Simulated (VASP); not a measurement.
# SnO in VASP: relaxation of the atoms with LDA

Aim: the relaxation of the atoms of SnO with LDA.

Program: VASP 6.6.1. These are calculated values, not measurements. Logs are shortened: lines on timing, memory, paths and dates and some standing lists are left out, and cuts for length are marked.

### 1 Starting point

The cell holds a slab with vacuum, 12 atoms: a = 3.724 Å, b = 3.724 Å, c = 25.726 Å, α = 90.00°, β = 90.00°, γ = 90.00°.

The cell was built by a generator and needn't be a form met in nature.

### 2 Relaxation of the atoms, LDA

INCAR

```
SYSTEM = SnO
PREC = Accurate
ENCUT = 520
EDIFF = 1E-7
ISMEAR = 0
SIGMA = 0.03
LREAL = .FALSE.
LASPH = .TRUE.
NELM = 120
ALGO = Normal
ISIF = 2
LWAVE = .FALSE.
LCHARG = .FALSE.
LDIPOL = .TRUE.
IDIPOL = 3
DIPOL = 0.5 0.5 0.500
GGA = CA
IBRION = 2
NSW = 90
EDIFFG = -0.01
KPAR = 4
```

KPOINTS

```
regular mesh
0
G
  7 7 1
  0 0 0
```

POSCAR

```
SnO
1.0
    3.7243864000      0.0000000000      0.0000000000
    0.0000000000      3.7243864000      0.0000000000
    0.0000000000      0.0000000000     25.7263285900
Sn O
6 6
Direct
    0.2500000000      0.2500000000      0.2720947900
    0.7500000000      0.7500000000      0.3591240900
    0.2500000000      0.2500000000      0.4564853500
    0.7500000000      0.7500000000      0.5435146500
    0.2500000000      0.2500000000      0.6408759100
    0.7500000000      0.7500000000      0.7279052100
    0.2500000000      0.7500000000      0.3156094400
    0.7500000000      0.2500000000      0.3156094400
    0.2500000000      0.7500000000      0.5000000000
    0.7500000000      0.2500000000      0.5000000000
    0.2500000000      0.7500000000      0.6843905600
    0.7500000000      0.2500000000      0.6843905600
```

Potentials or basis: VASP PAW LDA potentials, release 64 (Sn_d, O).

Command:

```sh
$ cat potpaw_LDA.64/Sn_d/POTCAR potpaw_LDA.64/O/POTCAR > POTCAR
$ mpirun -np 4 vasp_std > vasp.out
```

OUTCAR:

```text
SYSTEM = SnO
   PREC = Accurate
   ENCUT = 520
   EDIFF = 1E-7
   ISMEAR = 0
   LREAL = .FALSE.
   LASPH = .TRUE.
   NELM = 120
   ISIF = 2
   GGA = CA
   IBRION = 2
   NSW = 90
   EDIFFG = -0.01

 ion  position               nearest neighbor table
   1  0.250  0.250  0.272-   7 2.17   8 2.17   7 2.17   8 2.17   2 3.46   2 3.46   2 3.46   2 3.46

   2  0.750  0.750  0.359-   7 2.17   8 2.17   8 2.17   7 2.17   1 3.46   1 3.46   1 3.46   1 3.46
                             3 3.63   3 3.63   3 3.63   3 3.63
   3  0.250  0.250  0.456-   9 2.17  10 2.17   9 2.17  10 2.17   4 3.46   4 3.46   4 3.46   4 3.46
                             2 3.63   2 3.63   2 3.63   2 3.63
   4  0.750  0.750  0.544-   9 2.17  10 2.17  10 2.17   9 2.17   3 3.46   3 3.46   3 3.46   3 3.46
                             5 3.63   5 3.63   5 3.63   5 3.63
   5  0.250  0.250  0.641-  11 2.17  12 2.17  11 2.17  12 2.17   6 3.46   6 3.46   6 3.46   6 3.46
                             4 3.63   4 3.63   4 3.63   4 3.63
   6  0.750  0.750  0.728-  11 2.17  12 2.17  12 2.17  11 2.17   5 3.46   5 3.46   5 3.46   5 3.46

   7  0.250  0.750  0.316-   2 2.17   2 2.17   1 2.17   1 2.17
   8  0.750  0.250  0.316-   2 2.17   2 2.17   1 2.17   1 2.17
   9  0.250  0.750  0.500-   3 2.17   4 2.17   3 2.17   4 2.17
  10  0.750  0.250  0.500-   3 2.17   4 2.17   4 2.17   3 2.17
  11  0.250  0.750  0.684-   5 2.17   5 2.17   6 2.17   6 2.17
  12  0.750  0.250  0.684-   5 2.17   5 2.17   6 2.17   6 2.17

  LATTYP: Found a simple tetragonal cell.
 ALAT       =     3.7243864000
 C/A-ratio  =     6.9075347794

  Lattice vectors:

 A1 = (   3.7243864000,   0.0000000000,   0.0000000000)
 A2 = (   0.0000000000,   3.7243864000,   0.0000000000)
 A3 = (   0.0000000000,   0.0000000000,  25.7263285900)

Analysis of symmetry for initial positions (statically):
=====================================================================
 Subroutine PRICEL returns:
 Original cell was already a primitive cell.

 Routine SETGRP: Setting up the symmetry group for a
 simple tetragonal supercell.

 Subroutine GETGRP returns: Found 16 space group operations
 (whereof  4 operations were pure point group operations)
 out of a pool of 16 trial point group operations.

The static configuration has the point symmetry C_2h.
 The point group associated with its full space group is D_4h.

Analysis of symmetry for dynamics (positions and initial velocities):
=====================================================================
 Subroutine PRICEL returns:
 Original cell was already a primitive cell.

 Routine SETGRP: Setting up the symmetry group for a
 simple tetragonal supercell.

 Subroutine GETGRP returns: Found 16 space group operations
 (whereof  4 operations were pure point group operations)
 out of a pool of 16 trial point group operations.

The dynamic configuration has the point symmetry C_2h.
 The point group associated with its full space group is D_4h.

 Subroutine INISYM returns: Found 16 space group operations
 (whereof  4 operations are pure point group operations),
 and found     1 'primitive' translations

----------------------------------------------------------------------------------------

                                     Primitive cell

  volume of cell :     356.8513

  direct lattice vectors                    reciprocal lattice vectors
     3.724386400  0.000000000  0.000000000     0.268500605  0.000000000  0.000000000
     0.000000000  3.724386400  0.000000000     0.000000000  0.268500605  0.000000000
     0.000000000  0.000000000 25.726328590     0.000000000  0.000000000  0.038870684

  length of vectors
     3.724386400  3.724386400 25.726328590     0.268500605  0.268500605  0.038870684

  position of ions in fractional coordinates (direct lattice)
     0.250000000  0.250000000  0.272094790
     0.750000000  0.750000000  0.359124090
     0.250000000  0.250000000  0.456485350
     0.750000000  0.750000000  0.543514650
     0.250000000  0.250000000  0.640875910
     0.750000000  0.750000000  0.727905210
[... 50 lines left out ...]
  0.000000  0.000000  0.000000      1.000000
  0.142857  0.000000  0.000000      4.000000
  0.285714  0.000000  0.000000      4.000000
  0.428571  0.000000  0.000000      4.000000
  0.142857  0.142857  0.000000      4.000000
  0.285714  0.142857  0.000000      8.000000
  0.428571  0.142857  0.000000      8.000000
  0.285714  0.285714  0.000000      4.000000
  0.428571  0.285714  0.000000      8.000000
  0.428571  0.428571  0.000000      4.000000
   k-points           NKPTS =     10   k-points in BZ     NKDIM =     10   number of bands    NBANDS=     72
   number of dos      NEDOS =    301   number of ions     NIONS =     12
   total plane-waves  NPLWV = 150528
   dimension x,y,z NGX =    28 NGY =   28 NGZ =  192
   dimension x,y,z NGXF=    56 NGYF=   56 NGZF=  384
   ions per type =               6   6
   NGX,Y,Z   is equivalent  to a cutoff of  12.50, 12.50, 12.41 a.u.
   NGXF,Y,Z  is equivalent  to a cutoff of  25.00, 25.00, 24.81 a.u.
 SYSTEM =  SnO
   PREC   = accura    normal or accurate (medium, high low for compatibility)
   ISTART =      0    job   : 0-new  1-cont  2-samecut
   ICHARG =      2    charge: 1-file 2-atom 10-const
   ISPIN  =      1    spin polarized calculation?
   LNONCOLLINEAR =      F non collinear calculations
   LSORBIT =      F    spin-orbit coupling
   LASPH  =      T    aspherical Exc in radial PAW
   ENCUT  =  520.0 eV  38.22 Ry    6.18 a.u.   6.92  6.92 47.83*2*pi/ulx,y,z
   NELM   =    120;   NELMIN=  2; NELMDL= -5     # of ELM steps
   EDIFF  = 0.1E-06   stopping-criterion for ELM
   LREAL  =      F    real-space projection
   EDIFFG = -.1E-01   stopping-criterion for IOM
   NSW    =     90    number of steps for IOM
   IBRION =      2    ionic relax: 0-MD 1-quasi-New 2-CG
   NFREE  =      1    steps in history (QN), initial steepest desc. (CG)
   ISIF   =      2    stress and relaxation
   ISYM   =      2    0-nonsym 1-usesym 2-fastsym
   POTIM  = 0.5000    time-step for ionic-motion
   TEBEG  =    0.0;   TEEND  =   0.0 temperature during run
   PSTRESS=    0.0 pullay stress
   NELECT =     120.0000    total number of electrons
   NUPDOWN=      -1.0000    fix difference up-down
   EMIN   =  10.00;   EMAX   =-10.00  energy-range for DOS
   EFERMI =   0.00;   METHOD = LEGACY
   ISMEAR =     0;   SIGMA  =   0.03  broadening in eV -4-tet -1-fermi 0-gaus
   EFERMI_NEDOS =   21; number of points for ismear=-14 and -15
   IALGO  =     38    algorithm
   IMIX   =      4    mixing-type and parameters
     AMIX     =   0.40;   BMIX     =  1.00
     AMIX_MAG =   1.60;   BMIX_MAG =  1.00
  volume/ion in A,a.u.               =      29.74       200.68
  Fermi-wavevector in a.u.,A,eV,Ry     =   1.138430  2.151320 17.633447  1.296022
  Thomas-Fermi vector in A             =   2.275134
   LORBIT       =      0    0 simple, 1 ext, 2 COOP (PROOUT), +10 PAW based schemes
   GGA     = CA    functional components
   LHFCALC =     F    Hartree Fock is set to
   AEXX    =    0.0000 exact exchange contribution
   IVDW    =     0    specifies the selected vdW correction
   LEPSILON=     F    determine dielectric tensor
   LRPA    =     F    only Hartree local field effects (RPA)
 conjugate gradient relaxation of ions
 non-spin polarized calculation
 Gauss-broadening in eV      SIGMA  =   0.03
  energy-cutoff  :      520.00
  volume of cell :      356.85
 maximum number of plane-waves:      9640
 NGX is ok and might be reduce to    28
   NGX = 13   NGY = 13   NGZ = 95

--------------------------------------- Ionic step        1  -------------------------------------------

 number of electron     120.0000009 magnetization

 Free energy of the ion-electron system (eV)
  ---------------------------------------------------
  ext. energy  EPLUGINS =         0.00000000
  ---------------------------------------------------
  free energy    TOTEN  =       -76.56072288 eV

  energy without entropy =      -76.56072288  energy(sigma->0) =      -76.56072288

------------------------ aborting loop because EDIFF is reached ----------------------------------------

  FORCE on cell =-STRESS in cart. coord.  units (eV):
  Direction    XX          YY          ZZ          XY          YZ          ZX
  --------------------------------------------------------------------------------------
  -------------------------------------------------------------------------------------
  Total        6.1556233      6.1556233      5.9288488      0.0000000      0.0000000      0.0000000
  in kB       27.6372826     27.6372826     26.6191194      0.0000000      0.0000000      0.0000000
  external PRESSURE =      27.2978949 kB  Pullay stress =       0.0000000 kB
[... 27 lines left out ...]
  FREE ENERGIE OF THE ION-ELECTRON SYSTEM (eV)
  ---------------------------------------------------
  free  energy   TOTEN  =       -76.5607228799 eV

  energy  without entropy=      -76.5607228799  energy(sigma->0) =      -76.56072288

 dipolmoment           0.000000      0.000000     -0.000000 electrons x Angstroem

--------------------------------------- Ionic step        2  -------------------------------------------

 number of electron     119.9999992 magnetization

------------------------ aborting loop because EDIFF is reached ----------------------------------------
[... 87 lines left out ...]
--------------------------------------- Ionic step        4  -------------------------------------------

 number of electron     119.9999996 magnetization

 dipolmoment           0.000000      0.000000      0.000000 electrons x Angstroem

 Free energy of the ion-electron system (eV)
  ---------------------------------------------------
  ext. energy  EPLUGINS =         0.00000000
  ---------------------------------------------------
  free energy    TOTEN  =       -76.72218540 eV

  energy without entropy =      -76.72218540  energy(sigma->0) =      -76.72218540

 E-fermi :   2.3886     XC(G=0):  -6.6790

 val. band max:        2.2641768587   @ k =   0.0000   0.0000   0.0000
 cond. band min:       2.6556400204   @ k =   0.4286   0.4286   0.0000
 fundamental gap:      0.3914631617
 Fermi energy:         2.3885511886

 k-point     1 :       0.0000    0.0000    0.0000
  band No.  band energies     occupation
      1     -19.7024      2.00000
      2     -19.6733      2.00000
      3     -19.6698      2.00000
      4     -19.2461      2.00000
      5     -19.2242      2.00000
      6     -19.2204      2.00000
[... 739 lines left out ...]
     71       7.0996      0.00000
     72       7.6291      0.00000

------------------------ aborting loop because EDIFF is reached ----------------------------------------

 vacuum level on the upper side and lower side of the slab       (xc-potential included)        -0.131        -0.131

  FORCE on cell =-STRESS in cart. coord.  units (eV):
  Direction    XX          YY          ZZ          XY          YZ          ZX
  --------------------------------------------------------------------------------------
  -------------------------------------------------------------------------------------
  Total        2.1363342      2.1363342     -0.4281361      0.0000000      0.0000000      0.0000000
  in kB        9.5916319      9.5916319     -1.9222291      0.0000000      0.0000000      0.0000000
  external PRESSURE =       5.7536782 kB  Pullay stress =       0.0000000 kB
[... 27 lines left out ...]
  FREE ENERGIE OF THE ION-ELECTRON SYSTEM (eV)
  ---------------------------------------------------
  free  energy   TOTEN  =       -76.7221854039 eV

  energy  without entropy=      -76.7221854038  energy(sigma->0) =      -76.72218540

 reached required accuracy - stopping structural energy minimisation

 vacuum level on the upper side and lower side of the slab         6.580         6.580
```

Wall time 3.1 min (4 MPI ranks of Intel Xeon 6975P-C (Granite Rapids), shared host); peak memory 0.43 GiB.

Results:

```
Free energy                  : -76.7222 eV
Energy gained by relaxing    : 13.5 meV/atom
Ionic steps                  : 4
Largest force after relaxing : 0.009 eV/Å
Band gap on the k mesh       : 0.39 eV, indirect (least direct gap 1.79 eV)
```

Forces on the atoms (eV/Å):
```
Sn   0.000  0.000  0.004
Sn   0.000  0.000  0.003
Sn   0.000  0.000  0.001
Sn   0.000  0.000 -0.001
Sn   0.000  0.000 -0.003
Sn   0.000  0.000 -0.004
O    0.000  0.000  0.009
O    0.000  0.000  0.009
O    0.000  0.000  0.000
O    0.000  0.000  0.000
O    0.000  0.000 -0.009
O    0.000  0.000 -0.009
```

The path:
```
step  energy change (eV)  largest force (eV/Å)  pressure (GPa)
   1              0.0000                1.1254            2.73
   2             -0.1612                0.0496            0.51
   3             -0.1614                0.0197            0.58
   4             -0.1615                0.0091            0.58
```

Final structure:
```yaml
crystal:
  lattice:
    - [3.72439, 0.00000, 0.00000]
    - [0.00000, 3.72439, 0.00000]
    - [0.00000, 0.00000, 25.72633]
  atoms:
    - { symbol: Sn, position: [0.25000, 0.25000, 0.27011] }
    - { symbol: Sn, position: [0.75000, 0.75000, 0.36120] }
    - { symbol: Sn, position: [0.25000, 0.25000, 0.45470] }
    - { symbol: Sn, position: [0.75000, 0.75000, 0.54530] }
    - { symbol: Sn, position: [0.25000, 0.25000, 0.63880] }
    - { symbol: Sn, position: [0.75000, 0.75000, 0.72989] }
    - { symbol: O, position: [0.25000, 0.75000, 0.31569] }
    - { symbol: O, position: [0.75000, 0.25000, 0.31569] }
    - { symbol: O, position: [0.25000, 0.75000, 0.50000] }
    - { symbol: O, position: [0.75000, 0.25000, 0.50000] }
    - { symbol: O, position: [0.25000, 0.75000, 0.68431] }
    - { symbol: O, position: [0.75000, 0.25000, 0.68431] }
```

Levels at points of the mesh, in eV from the valence-band top:
| k point | band 57 | band 58 | band 59 | band 60 | band 61 | band 62 | band 63 | band 64 |
| --- | --- | --- | --- | --- | --- | --- | --- | --- |
| (0.00, 0.00, 0.00) | -3.17 | -2.02 | -0.83 | 0.00 | 1.79 | 1.83 | 1.90 | 2.28 |

Caveat: spin-orbit coupling is left out, which moves the levels of the heavy elements.
